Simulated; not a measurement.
Cu Kα1 powder pattern (kinematic, no thermal factors).
2θ (°) (relative intensity): 16.66 (21), 23.69 (19), 25.11 (11), 25.15 (31), 29.11 (9), 33.69 (50), 33.75 (100), 34.79 (15), 34.82 (13), 37.87 (11), 41.60 (8), 42.48 (1), 42.53 (10), 48.44 (67), 48.48 (34), 49.21 (4), 49.28 (5), 51.53 (1), 51.62 (4), 54.65 (4), 55.32 (2), 55.36 (5), 55.38 (7), 57.47 (2), 57.55 (4), 60.34 (33), 60.95 (1), 61.05 (6), 63.03 (2), 65.76 (4), 66.34 (2), 66.40 (1), 70.84 (5), 70.99 (10), 71.52 (3), 71.57 (3), 71.63 (1), 73.44 (2), 73.52 (1), 75.89 (1), 76.63 (2), 76.65 (1), 78.42 (1), 80.82 (14), 80.92 (14), 80.96 (14), 81.46 (2), 81.55 (1), 81.57 (2), 83.39 (2), 86.32 (2), 86.41 (3)

The pattern is computed from a structure relaxed with the program, DFT PBE, scalar-relativistic, plane waves, PAW. No spin polarisation. Its elements are Cd, Mg, S.

**Question.** Give the structure.

**Answer.** Mg3CdS4.
Space group P4/mmm (No. 123). a = 3.752 Å, b = 3.752 Å, c = 10.632 Å, α = 90.00°, β = 90.00°, γ = 90.00°
| atom | site | symmetry | x | y | z |
| --- | --- | --- | --- | --- | --- |
| Mg | 2g | 4mm | 0.0000 | 0.0000 | 0.7544 |
| Mg | 1c | 4/mmm | 0.5000 | 0.5000 | 0.0000 |
| Cd | 1d | 4/mmm | 0.5000 | 0.5000 | 0.5000 |
| S | 1a | 4/mmm | 0.0000 | 0.0000 | 0.0000 |
| S | 2h | 4mm | 0.5000 | 0.5000 | 0.2432 |
| S | 1b | 4/mmm | 0.0000 | 0.0000 | 0.5000 |

A pattern alone doesn't exclude other cells with like lines; this is the one computed.

Another cell of Mg3CdS4 relaxed alike, in P-4m2, lies 39 meV/atom lower, so this cell isn't the stable form at this level.

The cell was found from a structure generator's guess, not taken from experiment.

Wall times with 8 atoms in the input, where recorded: PBE cell relaxation (2 runs), 1.9 to 2.7 min each; PBE single point, 5 min. They ran on one thread of Intel Xeon at 2.5 GHz (Skylake/Cascade Lake). Launch command: `dft run input.yaml --threads 1 --pin off --max-ram 2560MiB --backend cpu --events-out ev --progress --plain --runs-dir out`. The times give a sense of scale, and aren't a controlled comparison. The hosts were shared, so the times are rough. The program was a development build.
